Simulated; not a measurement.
Computed with DFT PBE, scalar-relativistic, plane waves, PAW. All cells share a 420 eV cutoff and Γ-centred k meshes spaced about 0.3 Å⁻¹ or finer (0.25 for metals, 2π included). No spin polarisation.

All energies are static (0 K, no zero-point motion).

Compare these two cells of Be₃CdS₄, each relaxed at this level.

A. Space group I-42m (No. 121), tetragonal, a = 5.167 Å, c = 10.129 Å. Around Be on a site of symmetry -4 lie 4 S at 2.16 Å; Be on a site of symmetry -42m is surrounded by 4 S at 2.12 Å; Cd is surrounded by 4 S at 2.48 Å; S has 3 Be at 2.12–2.16 Å and 1 Cd at 2.48 Å.

B. Space group P-4m2 (No. 115), tetragonal, a = 3.573 Å, c = 10.598 Å. Be on a site of symmetry 2mm is surrounded by 4 S at 2.13–2.15 Å; Be on a site of symmetry -4m2 is surrounded by 4 S at 2.14 Å; Cd has 4 S at 2.52 Å; S on its first site has 2 Be at 2.13 Å and 2 Cd at 2.52 Å; S on its second site is surrounded by 4 Be at 2.14–2.15 Å.

Question: Which would you expect to be lower, and how large is the difference?

Answer: They are level within the accuracy (3 meV/atom apart, with B the lower in these runs). A has Be and Cd ordered on zinc blende sites, space group I-42m (No. 121), 16.9 Å³/atom and a gap of 3.20 eV on its mesh; B has Be and Cd ordered on zinc blende sites, space group P-4m2 (No. 115), 16.9 Å³/atom and a gap of 2.83 eV. Both come from trial cells of a structure search, whose lowest cell (Pmn2_1, 16.9 Å³/atom) lies 16 meV/atom below the lower of the two.

Kohn–Sham gaps at this level usually fall short of measured ones. With atoms moved at random, A and B came back. Some structure types and database cells were kept out of the candidates from the start, so a known form may be missing.

Run times: 3 of the runs behind this (PBE cell relaxation; inputs of 8 to 16 atoms) took 42 s to 4 min of wall time each, on one thread of AMD EPYC 7R43 (Zen 3). Launch command: `dft run input.yaml --threads 1 --pin off --max-ram 2560MiB --backend cpu --events-out ev --progress --plain --runs-dir out`. The hosts were shared with other jobs. The program was a development build.
